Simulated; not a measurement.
**ScSi: a trial structure relaxed**

Where does this trial cell of ScSi go when cell and atoms are let free?

Program: an electronic-structure code. Level of theory: DFT PBE, scalar-relativistic, plane waves, PAW. These are calculated values, not measurements.

**1. Starting point**

Symmetry: Fd-3m, No. 227, cubic system. Conventional cell: a = 7.066 Å, b = 7.066 Å, c = 7.066 Å, α = 90.00°, β = 90.00°, γ = 90.00°. Sc (site symmetry -43m) has 4 Si at 3.06 Å and 4 Sc at 3.06 Å as nearest neighbours. Around Si (site symmetry -43m) lie 4 Sc at 3.06 Å and 4 Si at 3.06 Å.

Structure file:

```cif
data_structure
_symmetry_space_group_name_H-M 'Fd-3m:1'
_symmetry_Int_Tables_number 227
_cell_length_a 7.0665
_cell_length_b 7.0665
_cell_length_c 7.0665
_cell_angle_alpha 90.000
_cell_angle_beta 90.000
_cell_angle_gamma 90.000
_cell_volume 352.87
loop_
_atom_site_label
_atom_site_type_symbol
_atom_site_symmetry_multiplicity
_atom_site_Wyckoff_symbol
_atom_site_fract_x
_atom_site_fract_y
_atom_site_fract_z
_atom_site_occupancy
Sc1 Sc 8 b 0.00000 0.00000 0.50000 1
Si1 Si 8 a 0.25000 0.25000 0.25000 1
```

Recipe of the guess: random cell by space group and Wyckoff sites (Fd-3m, No. 227). The dimensions are guesses.

**2. Probe: one point on a coarse mesh**

Input file input.yaml:

```yaml
crystal:
  lattice:
    - [0.0, 3.53324349, 3.53324349]
    - [3.53324349, 0.0, 3.53324349]
    - [3.53324349, 3.53324349, 0.0]
  atoms:
    - { symbol: Sc, position: [0.0, 0.0, 0.0] }
    - { symbol: Sc, position: [0.25, 0.25, 0.25] }
    - { symbol: Si, position: [0.75, 0.75, 0.75] }
    - { symbol: Si, position: [0.5, 0.5, 0.5] }
basis:
  ecutwfc: 420
kpoints:
  mp_grid: { grid: [4, 4, 4] }
hamiltonian:
  xc: pbe
scf:
  occupations: { method: gaussian, width: 0.1 }
  lower_state_search: "off"
output:
  forces: true
  stress: true
  eigenvalues: true
```

Run with:

```console
$ dft run input.yaml --threads 1 --pin off --max-ram 2048MiB --backend cpu --events-out ev --progress --plain --runs-dir out
```

Standard output, shortened:

```text
[...]
SCF converged after 6 iterations
Free energy (F): -5542.403991 eV
[...]
E sigma→0 (E₀):  -5542.386282 eV
Entropy (-TS):   -0.035417 eV (-8.854 meV/atom)
Fermi energy:    8.352342 eV
[...]
--- Forces (eV/Å), atoms counted from 1 ---
  atom   1  Sc     0.00000000     0.00000000     0.00000000
  atom   2  Sc     0.00000000    -0.00000000     0.00000000
  atom   3  Si     0.00000000    -0.00000000    -0.00000000
  atom   4  Si     0.00000000    -0.00000000    -0.00000000
[...]
--- Stress (GPa, compression-positive) ---
       -9.677351       0.000000      -0.000000
        0.000000      -9.677351      -0.000000
       -0.000000       0.000000      -9.677351
  P = ⅓ Tr σ = -9.6774 GPa (-96.774 kbar)
--- Band table (eV; the first three rows and the last of 8) ---
  k-point 0: bands = ["-41.4997", "-41.4152", "-20.1933", "-20.1933", "-20.1933", "-20.0020", "-20.0020", "-20.0020", "-1.1762", "4.7721", "6.4963", "6.4963", "6.4963", "7.2501", "7.2501", "7.2501", "8.0178", "8.0178", "10.2815"]
[...]
```

Wall time 1.1 s (1 thread of Arm Neoverse V2, shared host); peak memory 0.31 GiB.

The probe gives pressure -9.7 GPa, largest force 0.00 eV/Å, gap on this mesh none (metal). A cheap, loose relaxation comes first.

**3. Coarse relaxation**

Edit input.yaml of step 2 so:

```diff
@@ -23 +23,6 @@
   eigenvalues: true
+relax:
+  adjacent_minimum: "off"
+  f_tol: 0.04
+  max_steps: 70
+  cell: { stress_tol: 0.4 }
```

Run with:

```console
$ dft run input.yaml --threads 1 --pin off --max-ram 2048MiB --backend cpu --events-out ev --progress --plain --runs-dir out
```

Standard output:

```text
Warning: RAYON_NUM_THREADS=1 ignored (pool sized by the plan → 1); use --threads N
Engine: dft, aarch64-unknown-linux-gnu
Pseudopotentials: kind: paw
Pseudopotential: Sc, paw, valence charge 11, recommended cutoff 420 eV (normal), Sc.paw
Pseudopotential: Si, paw, valence charge 4, recommended cutoff 420 eV (normal), Si.paw
Functional definition: PBE
  parameter kappa = 0.804
  parameter beta = 0.06672455060314922
  exchange = pbe_x(kappa = kappa, mu = beta*pi^2/3)
  correlation = pbe_c(beta = beta)
Crystal: 4 atoms, lattice volume = 88.217 Å³
Basis set: ecut = 420 eV, 1759 PW (Γ), exchange–correlation on 72×72×72 points (8 copies of the dense FFT grid, shifted against one another)
Bands: 19, of which v1, the nominal top of the filled ones, is band 15 counted from 1 (14 counted from 0)
Symmetry: 48 space group operations
Space group: Fd-3m (ITA 227), of the structure as read, at distance tolerance 4.5e-5 Å
k-points: 8 of 64
Non-local potential: Sc, projectors of the file, l = 0: 3, l = 1: 2, l = 2: 3, l = 3: 1
Non-local potential: Si, projectors of the file, l = 0: 2, l = 1: 2, l = 2: 2
PAW form: soft (Blöchl's): semilocal exchange-correlation on the pseudo side does not see the compensation charge
PAW one-centre angular grid: Sc, 590 points (default); XC on 64 Gauss nodes
PAW one-centre angular grid: Si, 110 points (default); XC on 64 Gauss nodes
Initial density: superposition of atomic densities (neutral atoms: chi_scale 0, normalization atom), corrected by the library's trained network
Initial wavefunctions: pseudopotential atomic-orbital guess
Functional: x = pbe(κ = 0.804, μ = 0.2195149727645171), c = pbe(β = 0.06672455060314922)
SCF iter   1: F=—  HF=-5542.404472 eV  |F-HF|=—  |Δ(HF+E_count)|=         —  Δρ=2.20e-3  dr2=5.83e-3  ethr=1.77e-3  ⟨swp⟩=4.8  Hψ=716  notcnv=0
preconditioner: auto → Kerker (q_TF=auto, 2.279 Å⁻¹)  [metal: Δε(μ)=0.080 eV  Ē_g=4.109 eV  σ=0.100 eV  W_gap=0.41  n_scr=14 (ndim 8)  ℏωp=14.8 eV  f_vac=0.000  D(μ)=7.20/eV (n_scr^D=64)]
SCF iter   2: F=—  HF=-5542.403873 eV  |F-HF|=—  |Δ(HF+E_count)|=   5.99e-4  Δρ=1.27e-3  dr2=1.45e-3  ethr=1.94e-5  ⟨swp⟩=1.0  Hψ=216  notcnv=0
SCF iter   3: F=—  HF=-5542.404010 eV  |F-HF|=—  |Δ(HF+E_count)|=   1.37e-4  Δρ=5.10e-4  dr2=3.15e-4  ethr=4.84e-6  ⟨swp⟩=2.8  Hψ=258  notcnv=0
SCF iter   4: F=—  HF=-5542.403985 eV  |F-HF|=—  |Δ(HF+E_count)|=   2.56e-5  Δρ=7.45e-5  dr2=4.59e-6  ethr=1.05e-6  ⟨swp⟩=2.2  Hψ=203  notcnv=0
SCF iter   5: F=—  HF=-5542.403991 eV  |F-HF|=—  |Δ(HF+E_count)|=   6.20e-6  Δρ=1.48e-5  dr2=1.67e-7  ethr=1.53e-8  ⟨swp⟩=2.0  Hψ=198  notcnv=0
SCF iter   6: F=-5542.403991 eV  HF=-5542.403991 eV  |F-HF|=6.79e-10  |Δ(HF+E_count)|=   3.64e-8  Δρ=2.68e-6  dr2=5.55e-9  ethr=3.33e-10  ⟨swp⟩=5.4  Hψ=624  notcnv=0
SCF 1 converged in 6 iterations: F = -5542.403991 eV  dr2 = 5.55e-9
relax step   1: F+E_penalty+E_count = -5542.40399102 eV  Δ(F+E_penalty+E_count) = +0.000e0 eV  max|allowed force component| = 5.609e-17 eV/Å  Δτ_max = 0.0000 Å  P = -9.677 GPa  Ω = 88.217 Å³  (6 SCF iters, dr2 threshold 1.00e-7 eV, accepted)
Crystal: 4 atoms, lattice volume = 75.934 Å³
Basis set: ecut = 420 eV, 1459 PW (Γ), exchange–correlation on 72×72×72 points (8 copies of the dense FFT grid, shifted against one another)
Initial density: handed on by an earlier stage of this run
Initial wavefunctions: those handed on with the density
iter 1 solved again at ethr=3.59e-4 eV; its pass at ethr=3.10e-3 eV (dr2=1.08e-1 eV) is discarded
SCF iter   1: F=—  HF=-5542.965807 eV  |F-HF|=—  |Δ(HF+E_count)|=         —  Δρ=7.42e-3  dr2=1.07e-1  ethr=3.59e-4  ⟨swp⟩=1.1  Hψ=947  notcnv=0
preconditioner: auto → Kerker (q_TF=auto, 2.337 Å⁻¹)  [metal: Δε(μ)=0.050 eV  Ē_g=4.452 eV  σ=0.100 eV  W_gap=0.28  n_scr=14 (ndim 8)  ℏωp=15.9 eV  f_vac=0.000  D(μ)=8.73/eV (n_scr^D=112)]
SCF iter   2: F=—  HF=-5542.948143 eV  |F-HF|=—  |Δ(HF+E_count)|=   1.77e-2  Δρ=2.69e-3  dr2=8.82e-3  ethr=3.58e-4  ⟨swp⟩=2.1  Hψ=217  notcnv=0
SCF iter   3: F=—  HF=-5542.946031 eV  |F-HF|=—  |Δ(HF+E_count)|=   2.11e-3  Δρ=1.16e-3  dr2=1.22e-3  ethr=2.94e-5  ⟨swp⟩=2.2  Hψ=196  notcnv=0
SCF iter   4: F=—  HF=-5542.945718 eV  |F-HF|=—  |Δ(HF+E_count)|=   3.13e-4  Δρ=2.07e-4  dr2=3.53e-5  ethr=4.08e-6  ⟨swp⟩=2.0  Hψ=211  notcnv=0
SCF iter   5: F=—  HF=-5542.945719 eV  |F-HF|=—  |Δ(HF+E_count)|=   1.27e-6  Δρ=2.94e-5  dr2=5.63e-7  ethr=1.18e-7  ⟨swp⟩=2.2  Hψ=219  notcnv=0
SCF iter   6: F=-5542.945719 eV  HF=-5542.945719 eV  |F-HF|=8.17e-10  |Δ(HF+E_count)|=   6.80e-8  Δρ=4.77e-6  dr2=2.02e-8  ethr=1.33e-9  ⟨swp⟩=5.6  Hψ=632  notcnv=0
SCF 2 converged in 6 iterations: F = -5542.945719 eV  dr2 = 2.02e-8
relax step   2: F+E_penalty+E_count = -5542.94571920 eV  Δ(F+E_penalty+E_count) = -5.417e-1 eV  max|allowed force component| = 4.169e-16 eV/Å  Δτ_max = 0.0000 Å  P = -3.802 GPa  Ω = 75.934 Å³  energy of the carried Pulay correction = +1.722e-3 eV  (6 SCF iters, dr2 threshold 4.00e-7 eV, accepted)
Crystal: 4 atoms, lattice volume = 69.675 Å³
Basis set: ecut = 420 eV, 1363 PW (Γ), exchange–correlation on 72×72×72 points (8 copies of the dense FFT grid, shifted against one another)
iter 1 solved again at ethr=1.40e-4 eV; its pass at ethr=3.10e-3 eV (dr2=4.20e-2 eV) is discarded
SCF iter   1: F=—  HF=-5543.008724 eV  |F-HF|=—  |Δ(HF+E_count)|=         —  Δρ=4.97e-3  dr2=4.20e-2  ethr=1.40e-4  ⟨swp⟩=1.2  Hψ=971  notcnv=0
preconditioner: auto → Kerker (q_TF=auto, 2.371 Å⁻¹)  [metal: Δε(μ)=0.053 eV  Ē_g=4.754 eV  σ=0.100 eV  W_gap=0.29  n_scr=14 (ndim 8)  ℏωp=16.6 eV  f_vac=0.000  D(μ)=7.75/eV (n_scr^D=112)]
SCF iter   2: F=—  HF=-5543.002134 eV  |F-HF|=—  |Δ(HF+E_count)|=   6.59e-3  Δρ=2.20e-3  dr2=7.75e-3  ethr=1.40e-4  ⟨swp⟩=2.0  Hψ=179  notcnv=0
SCF iter   3: F=—  HF=-5543.000406 eV  |F-HF|=—  |Δ(HF+E_count)|=   1.73e-3  Δρ=5.02e-4  dr2=1.69e-4  ethr=2.58e-5  ⟨swp⟩=2.0  Hψ=204  notcnv=0
SCF iter   4: F=—  HF=-5543.000376 eV  |F-HF|=—  |Δ(HF+E_count)|=   3.06e-5  Δρ=1.10e-4  dr2=8.49e-6  ethr=5.64e-7  ⟨swp⟩=2.0  Hψ=212  notcnv=0
iter 5 did not close the SCF: its close was put off for the readings that it lacked (scf_convergence_deferred on its scf_iter line)
SCF iter   5: F=-5543.000376 eV  HF=-5543.000376 eV  |F-HF|=9.40e-9  |Δ(HF+E_count)|=   2.45e-7  Δρ=1.66e-5  dr2=1.64e-7  ethr=2.83e-8  ⟨swp⟩=2.1  Hψ=196  notcnv=0
SCF iter   6: F=-5543.000376 eV  HF=-5543.000376 eV  |F-HF|=6.57e-10  |Δ(HF+E_count)|=   1.19e-8  Δρ=2.33e-6  dr2=3.00e-9  ethr=5.46e-10  ⟨swp⟩=2.9  Hψ=610  notcnv=0
SCF 3 converged in 6 iterations: F = -5543.000376 eV  dr2 = 3.00e-9
relax step   3: F+E_penalty+E_count = -5543.00037606 eV  Δ(F+E_penalty+E_count) = -5.466e-2 eV  max|allowed force component| = 1.937e-16 eV/Å  Δτ_max = 0.0000 Å  P = +1.462 GPa  Ω = 69.675 Å³  energy of the carried Pulay correction = +2.703e-3 eV  (6 SCF iters, dr2 threshold 4.00e-7 eV, accepted)
Crystal: 4 atoms, lattice volume = 71.308 Å³
Basis set: ecut = 420 eV, 1411 PW (Γ), exchange–correlation on 72×72×72 points (8 copies of the dense FFT grid, shifted against one another)
iter 1 solved again at ethr=1.04e-5 eV; its pass at ethr=3.10e-3 eV (dr2=3.11e-3 eV) is discarded
SCF iter   1: F=—  HF=-5543.007222 eV  |F-HF|=—  |Δ(HF+E_count)|=         —  Δρ=1.37e-3  dr2=3.31e-3  ethr=1.04e-5  ⟨swp⟩=1.6  Hψ=860  notcnv=0
preconditioner: auto → Kerker (q_TF=auto, 2.362 Å⁻¹)  [metal: Δε(μ)=0.063 eV  Ē_g=4.753 eV  σ=0.100 eV  W_gap=0.34  n_scr=14 (ndim 8)  ℏωp=16.5 eV  f_vac=0.000  D(μ)=8.47/eV (n_scr^D=112)]
SCF iter   2: F=—  HF=-5543.006667 eV  |F-HF|=—  |Δ(HF+E_count)|=   5.55e-4  Δρ=5.20e-4  dr2=3.43e-4  ethr=1.04e-5  ⟨swp⟩=2.0  Hψ=186  notcnv=0
SCF iter   3: F=—  HF=-5543.006574 eV  |F-HF|=—  |Δ(HF+E_count)|=   9.35e-5  Δρ=1.99e-4  dr2=3.42e-5  ethr=1.14e-6  ⟨swp⟩=2.0  Hψ=195  notcnv=0
SCF iter   4: F=—  HF=-5543.006563 eV  |F-HF|=—  |Δ(HF+E_count)|=   1.08e-5  Δρ=3.63e-5  dr2=9.56e-7  ethr=1.14e-7  ⟨swp⟩=2.0  Hψ=209  notcnv=0
SCF iter   5: F=-5543.006563 eV  HF=-5543.006563 eV  |F-HF|=2.21e-9  |Δ(HF+E_count)|=   9.38e-8  Δρ=5.51e-6  dr2=1.87e-8  ethr=1.33e-9  ⟨swp⟩=5.4  Hψ=667  notcnv=0
SCF 4 converged in 5 iterations: F = -5543.006563 eV  dr2 = 1.87e-8
relax step   4: F+E_penalty+E_count = -5543.00656263 eV  Δ(F+E_penalty+E_count) = -6.187e-3 eV  max|allowed force component| = 1.926e-16 eV/Å  Δτ_max = 0.0000 Å  P = -0.160 GPa  Ω = 71.308 Å³  energy of the carried Pulay correction = +2.440e-3 eV  (5 SCF iters, dr2 threshold 4.00e-7 eV, accepted)
Basis set: ecut = 420 eV, 1411 PW (Γ), exchange–correlation on 64×64×64 points (8 copies of the dense FFT grid, shifted against one another)
Initial wavefunctions: pseudopotential atomic-orbital guess (no wavefunctions were taken with the density)
iter 1 solved again at ethr=1.73e-8 eV; its pass at ethr=3.10e-3 eV (dr2=5.20e-6 eV) is discarded
SCF iter   1: F=—  HF=-5543.005053 eV  |F-HF|=—  |Δ(HF+E_count)|=         —  Δρ=2.10e-4  dr2=3.77e-6  ethr=1.73e-8  ⟨swp⟩=3.1  Hψ=1169  notcnv=0
preconditioner: auto → Kerker (q_TF=auto, 2.362 Å⁻¹)  [metal: Δε(μ)=0.064 eV  Ē_g=4.737 eV  σ=0.100 eV  W_gap=0.34  n_scr=14 (ndim 8)  ℏωp=16.5 eV  f_vac=0.000  D(μ)=8.42/eV (n_scr^D=112)]
SCF iter   2: F=—  HF=-5543.005041 eV  |F-HF|=—  |Δ(HF+E_count)|=   1.19e-5  Δρ=1.12e-4  dr2=1.21e-6  ethr=1.26e-8  ⟨swp⟩=2.0  Hψ=275  notcnv=0
SCF iter   3: F=—  HF=-5543.005039 eV  |F-HF|=—  |Δ(HF+E_count)|=   1.67e-6  Δρ=1.24e-5  dr2=9.40e-8  ethr=4.05e-9  ⟨swp⟩=2.9  Hψ=268  notcnv=0
SCF iter   4: F=—  HF=-5543.005039 eV  |F-HF|=—  |Δ(HF+E_count)|=   5.69e-9  Δρ=2.01e-6  dr2=3.38e-9  ethr=3.13e-10  ⟨swp⟩=2.8  Hψ=255  notcnv=0
SCF iter   5: F=-5543.005039 eV  HF=-5543.005039 eV  |F-HF|=9.09e-13  |Δ(HF+E_count)|=  7.33e-10  Δρ=2.36e-7  dr2=3.40e-11  ethr=8.53e-12  ⟨swp⟩=4.4  Hψ=534  notcnv=0
SCF 5 converged in 5 iterations: F = -5543.005039 eV  dr2 = 3.40e-11
relax step   5: F+E_penalty+E_count = -5543.00503939 eV  Δ(F+E_penalty+E_count) = +1.523e-3 eV  max|allowed force component| = 2.434e-16 eV/Å  Δτ_max = 0.0000 Å  P = -0.178 GPa  Ω = 71.308 Å³  stress off target by 1.78e-1 GPa  SCF on the basis re-selected at this cell (its energy is not comparable with the rows above)  (5 SCF iters)
basis re-selected at this cell: Δ(F+E_penalty+E_count) = +1.523e-3 eV, ΔP = -0.018 GPa vs the last step (what re-selecting the basis moved, of the pressure what is left beyond the Pulay correction that the steps carried, after the strain that the cell walked since its last selection, with what the two solves' SCF thresholds leave and, on support functions, any second-order correction that the steps lacked; it is no measure of the basis error at this ecutwfc). The dense FFT grid was sized anew with the basis: this SCF ran on 32×32×32 points, the steps before it on 36×36×36, so part of this shift can come from that change (see relax.cell in the input reference). This SCF's stress stands 1.78e-1 GPa from its target on what of the cell is left free (relax.cell.stress_tol is 4.00e-1 GPa) and its largest allowed force component is 2.43e-16 eV/Å (relax.f_tol is 4.00e-2 eV/Å): within both
SCF converged after 5 iterations
Free energy (F): -5543.005039 eV
Harris-Foulkes:  -5543.005039 eV  (|F-HF|=9.09e-13)
Internal energy: -5542.962942 eV  (E = F + TS)
E sigma→0 (E₀):  -5542.983990 eV
Entropy (-TS):   -0.042098 eV (-10.524 meV/atom)
Fermi energy:    10.959225 eV
--- Per-component energies (eV) ---
  E_band       = -255.761201
  E_kinetic    = 607.535528
  E_local      = -1777.196590  (includes V_loc(G=0)·N_el)
  E_nonlocal   = 219.816865
  E_hartree    = 643.992983
  E_xc         = -321.308535
  E_vxc        = -354.950469  (∫ρ·V_xc dr)
  E_paw        = -2937.277877  (= ΣΔE_a)
  E_vpaw       = -238.952495  (= ΣTr[D̂ρ^β])
  E_aug_tail   = 0.000034  (compensation charges beyond the density's cutoff)
  E_ewald      = -1978.525348
  E_smearing   = -0.042098  (= −TS)
  E_closure    = 0.000000  (closes the sum)
  Σ components = -5543.005039   (vs F -5543.005039, Δ=0.00e0)
--- Forces (eV/Å), atoms counted from 1 ---
  atom   1  Sc    -0.00000000    -0.00000000    -0.00000000
  atom   2  Sc     0.00000000     0.00000000     0.00000000
  atom   3  Si     0.00000000     0.00000000     0.00000000
  atom   4  Si    -0.00000000    -0.00000000     0.00000000
  max |Σ_I F_I| component: 9.02e-17 eV/Å
--- Stress (GPa, compression-positive) ---
       -0.177806      -0.000000      -0.000000
       -0.000000      -0.177806      -0.000000
       -0.000000      -0.000000      -0.177806
  P = ⅓ Tr σ = -0.1778 GPa (-1.778 kbar)
--- Band table (eV; the first three rows and the last of 8) ---
  k-point 0: bands = ["-38.3797", "-38.1860", "-17.1679", "-17.1679", "-17.1679", "-16.8129", "-16.8129", "-16.8129", "0.2905", "8.2118", "8.5341", "8.5341", "8.5341", "9.5355", "9.5355", "9.5355", "10.1834", "10.1834", "13.5925"]
  k-point 1: bands = ["-38.3595", "-38.2064", "-17.1924", "-17.1924", "-17.1745", "-16.8160", "-16.7887", "-16.7887", "0.8694", "5.5531", "7.8488", "7.8488", "8.7432", "9.9836", "9.9836", "11.1221", "11.1221", "11.5351", "13.4980"]
  k-point 2: bands = ["-38.3314", "-38.2346", "-17.2142", "-17.2142", "-17.1839", "-16.8161", "-16.7672", "-16.7672", "1.8918", "3.7301", "7.4686", "7.4686", "8.7719", "10.4483", "10.4483", "11.2503", "11.8137", "11.8137", "13.5996"]
  k-point 7: bands = ["-38.2830", "-38.2830", "-17.2653", "-17.2653", "-16.9957", "-16.9957", "-16.7235", "-16.7235", "2.9439", "2.9439", "6.7147", "6.7147", "10.1723", "10.1723", "11.2249", "11.2249", "11.6701", "11.6701", "13.1444"]
--- Relaxed structure (4 steps of the walk, 4 accepted, 1 SCFs on fresh bases) ---
  F+E_penalty+E_count = -5543.00503939 eV   max|allowed force component| = 2.434e-16 eV/Å   (the final SCF, on the basis selected at the relaxed cell)
  cell:  # Å, volume = 71.3076 Å³
    - [-7.64305804934338e-35, 3.2913091852453698, 3.2913091852453698]
    - [3.2913091852453698, -8.184441327838541e-34, 3.2913091852453698]
    - [3.2913091852453698, 3.2913091852453698, -9.967821539351997e-34]
  atoms:
    - { symbol: Sc, position: [1.0464561155445337e-33, -7.761831307375896e-34, -1.0095490903082914e-33] }
    - { symbol: Sc, position: [0.25, 0.25, 0.25] }
    - { symbol: Si, position: [0.7499999999999999, 0.7499999999999999, 0.7499999999999999] }
    - { symbol: Si, position: [0.5, 0.5, 0.5] }
```

It took 5.6 s on 1 thread of Arm Neoverse V2, shared host; peak memory 0.33 GiB.

Step by step:

```csv
step,E - E(step 1) (eV/cell),largest force component (eV/Å),pressure (GPa),volume (Å³)
1,0.0000,0.0000,-9.68,88.22
2,-0.5417,0.0000,-3.80,75.93
3,-0.5964,0.0000,1.46,69.68
4,-0.6026,0.0000,-0.16,71.31
5,-0.6010,0.0000,-0.18,71.31
```

Step 1 is the start. Step 5 repeats the geometry before it on a plane-wave basis chosen anew for that cell, so its energy need not be comparable with the rows above.

Lengths and angles in the start's conventional setting:

|  | before | after | change |
| --- | --- | --- | --- |
| a (Å) | 7.066 | 6.583 | -6.8 % |
| b (Å) | 7.066 | 6.583 | -6.8 % |
| c (Å) | 7.066 | 6.583 | -6.8 % |
| volume (Å³/atom) | 22.05 | 17.83 | -19.2 % |
| shortest distance (Å) | 3.060 | 2.850 | -6.8 % |
| space group (0.01 Å) | Fd-3m | Fd-3m | same |

The run keeps the 48 symmetry operations of the start, so it could not have lowered the symmetry.

**4. Spin check on a coarse mesh**

Input file input.yaml:

```yaml
crystal:
  lattice:
    - [0.0, 3.2913091852, 3.2913091852]
    - [3.2913091852, 0.0, 3.2913091852]
    - [3.2913091852, 3.2913091852, 0.0]
  atoms:
    - { symbol: Sc, position: [0.5, 0.5, 0.5], spin: 1.0 }
    - { symbol: Sc, position: [0.75, 0.75, 0.75], spin: 1.0 }
    - { symbol: Si, position: [0.25, 0.25, 0.25] }
    - { symbol: Si, position: [0.0, 0.0, 0.0] }
basis:
  ecutwfc: 420
kpoints:
  mp_grid: { grid: [4, 4, 4] }
hamiltonian:
  xc: pbe
scf:
  occupations: { method: gaussian, width: 0.1 }
  lower_state_search: "off"
output:
  forces: true
  stress: true
  eigenvalues: true
  populations: true
magnetization:
  spin_polarized: true
```

Run with:

```console
$ dft run input.yaml --threads 1 --pin off --max-ram 2048MiB --backend cpu --events-out ev --progress --plain --runs-dir out
```

Standard output, shortened:

```text
[...]
SCF converged after 16 iterations
Magnetization: 0.4406 μB (15.2203 up, 14.7797 down)
Absolute magnetization: 0.4410 μB (∫|ρ↑−ρ↓|, with the PAW one-centre terms)
Spin contamination: 0.0011 ħ² per cell (⟨S²⟩ above its minimum at these occupations)
Per-site moments (μB) at R_I (Å): [(0.12429806815578241, 1.175772413513058), (0.12429806815578234, 1.175772413513058), (0.028153347706309843, 1.175772413513058), (0.02815334770630974, 1.175772413513058)]
Free energy (F): -5543.005975 eV
[...]
E sigma→0 (E₀):  -5542.988576 eV
Entropy (-TS):   -0.034798 eV (-8.700 meV/atom)
Fermi energy:    10.946762 eV
[...]
--- Forces (eV/Å), atoms counted from 1 ---
  atom   1  Sc     0.00000000     0.00000000    -0.00000000
  atom   2  Sc    -0.00000000     0.00000000    -0.00000000
  atom   3  Si     0.00000000    -0.00000000     0.00000000
  atom   4  Si     0.00000000    -0.00000000     0.00000000
[...]
--- Stress (GPa, compression-positive) ---
       -0.113669       0.000000      -0.000000
        0.000000      -0.113669       0.000000
        0.000000       0.000000      -0.113669
  P = ⅓ Tr σ = -0.1137 GPa (-1.137 kbar)
--- Band table (eV; the first three rows and the last of 16) ---
  k-point 0 ↑: bands = ["-38.4306", "-38.2362", "-17.2216", "-17.2216", "-17.2216", "-16.8646", "-16.8646", "-16.8646", "0.2623", "8.1886", "8.4984", "8.4984", "8.4984", "9.4896", "9.4896", "9.4896", "10.1381", "10.1381", "13.5262", "13.5262"]
[...]
--- Löwdin populations: 4 sites ---
  site symbol       q [e]    m [muB]
     0     Sc     10.6243     0.1784
     1     Sc     10.6243     0.1784
     2     Si      4.2577     0.0361
     3     Si      4.2577     0.0361
  spilling = 0.007868 (of n_electrons = 30.000000)
```

Run time: 3.5 s. Hardware: 1 thread of Arm Neoverse V2, shared host; peak memory 0.31 GiB.

Per atom:

| atom | moment in the atom's sphere (μB) | Löwdin electrons |
| --- | --- | --- |
| Sc1 | 0.12 | 10.62 |
| Sc2 | 0.12 | 10.62 |
| Si3 | 0.03 | 4.26 |
| Si4 | 0.03 | 4.26 |

The Löwdin counts miss 0.24 of the 30 electrons, which the atomic orbitals do not span, so they are no charges.

The same cell is solved with trial moments on Sc. The largest site moment that stays is 0.12 μB and the cell's total 0.44 μB. The workflow keeps spin only above 0.25 μB on a site, so the next run goes without spin, although a moment survived, so a magnetic state may lie a little lower.

[end of part 1 of 2]
